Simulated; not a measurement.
Level of theory: DFT PBE, scalar-relativistic, plane waves, PAW. Cutoff 420 eV, Γ-centred meshes of about 0.25 Å⁻¹ or finer for metals and 0.3 Å⁻¹ for insulators (2π included), Gaussian smearing. Collinear spin where magnetic atoms keep a moment.

These relaxed cells of ScW both derive from the bcc lattice, more or less distorted, and differ in how Sc and W are arranged on its sites.

Cell 1. (no moments)

```
CELL_PARAMETERS angstrom
3.23949 0.00000 0.00000
0.00000 3.23949 0.00000
0.00000 0.00000 7.58079
ATOMIC_POSITIONS crystal
Sc 0.00000 0.50000 0.32722
Sc 0.50000 0.00000 0.67278
W 0.00000 0.50000 0.90737
W 0.50000 0.00000 0.09263
```

Cell 2. (no moments)

```
CELL_PARAMETERS angstrom
1.64604 -2.35150 0.00000
1.64604 2.35150 0.00000
0.00000 0.00000 19.73879
ATOMIC_POSITIONS crystal
Sc 0.25000 0.75000 0.28375
Sc 0.75000 0.25000 0.43080
Sc 0.75000 0.25000 0.71625
Sc 0.25000 0.75000 0.56920
W 0.75000 0.25000 0.94505
W 0.25000 0.75000 0.83590
W 0.25000 0.75000 0.05495
W 0.75000 0.25000 0.16411
```

Task: Which of the two orders is favoured, and by what margin per atom?

Result: Cell 1 (P4/nmm) is lower; cell 2 (Cmme) lies 86 meV/atom higher. Cell 1, 19.9 Å³/atom, no gap on its mesh: Sc has 4 W at 2.90 Å, 1 W at 3.18 Å, 4 Sc at 3.24 Å and 4 Sc at 3.48 Å; W is surrounded by 4 W at 2.69 Å, 4 Sc at 2.90 Å, 1 Sc at 3.18 Å and 4 W at 3.24 Å. Cell 2, 19.1 Å³/atom, no gap on its mesh: around Sc on its first site lie 4 Sc at 2.87 Å, 2 W at 2.88 Å, 4 Sc at 3.29–3.34 Å, 2 W at 3.33 Å and 2 Sc at 3.74 Å; Sc on its second site has 4 Sc at 2.87 Å, 6 Sc at 3.19–3.34 Å and 4 Sc at 3.60–3.74 Å; W on its first site has 8 W at 2.71–2.87 Å and 6 W at 3.19–3.29 Å; W on its second site has 6 W at 2.71–2.87 Å, 2 Sc at 2.88 Å, 4 W at 3.19–3.29 Å and 2 Sc at 3.33 Å. Another cell of the search lies lower still, by 16 meV/atom.

Spin–orbit coupling, which can matter for W, is left out. Trial moments fell under 0.15 μB along the way in P4/nmm and Cmme; another start might hold them. With atoms moved at random, cell 1 came back. Cell 2 had no clear such test and can be a saddle point. Other orderings may lie lower.

Wall times with 4 to 8 atoms in the input, where recorded: PBE single point (2 runs), 14 to 31 s each; PBE cell relaxation (3 runs), 63 s to 11 min each. They ran on one thread of Intel Xeon at 2.7 GHz. Launch command: `dft run input.yaml --threads 1 --pin off --max-ram 2560MiB --backend cpu --events-out ev --progress --plain --runs-dir out`. Each time covers all that its run computed. The hosts were shared, so the times are rough. The program was a development build.
